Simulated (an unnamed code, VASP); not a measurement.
## CdO2 in VASP and in the unnamed code

```
CELL_PARAMETERS angstrom
3.73629 0.00000 0.00000
-1.86815 3.23572 0.00000
0.00000 0.00000 8.03694
ATOMIC_POSITIONS crystal
Cd 0.33333 0.66667 0.25000
Cd 0.66667 0.33333 0.75000
O 0.33333 0.66667 0.64920
O 0.66667 0.33333 0.14920
O 0.33333 0.66667 0.85080
O 0.66667 0.33333 0.35080
```

Alike in both runs: functional PBE; k mesh 9 × 9 × 2; occupations gaussian, width 0.1 eV; no spin polarisation.

The unnamed code relaxed the structure, and its values are those at the end. VASP's run is a single point on that final structure, the one shown.

|  | VASP | unnamed code |
| --- | --- | --- |
| version | VASP 6.6.1 | unnamed code |
| potentials or method | VASP PAW PBE potentials, release 64 (Cd, O) | scalar-relativistic, plane waves, PAW |
| plane-wave cutoff (eV) | 520 | 420 |
| valence electrons in the cell | 48 | 64 |

|  | VASP | unnamed code | unnamed code less VASP |
| --- | --- | --- | --- |
| gap on the k mesh at the Fermi level (eV) | 0.50 | 0.52 | +0.018 |
| least direct gap on the mesh (eV) | 0.81 | 0.84 | +0.031 |
| pressure (GPa) | 0.9 | -0.1 | -0.92 |
| rms of the force components (eV/Å) | 0.068 | 0.003 | -0.0645 |

With one functional, cell and mesh, what is left measures potentials, basis and numerics. The two sets of potentials don't hold the same shells in valence.

Caveats: an odd mesh through Γ misses points on the zone boundary, where band edges often lie. Expect the measured gap to be larger: semilocal functionals such as PBE lack the derivative discontinuity.

Time and hardware:

- unnamed code: 5.9 min of wall time on 1 thread (processor not recorded), started by `dft run input.yaml --threads 1 --pin off --max-ram 2560MiB --backend cpu --events-out ev --progress --plain --runs-dir out`.

Each time is that of a single run on a host shared with other jobs, which can slow it. The unnamed code's time covers its whole relaxation, of 23 steps. The unnamed code was a development build.
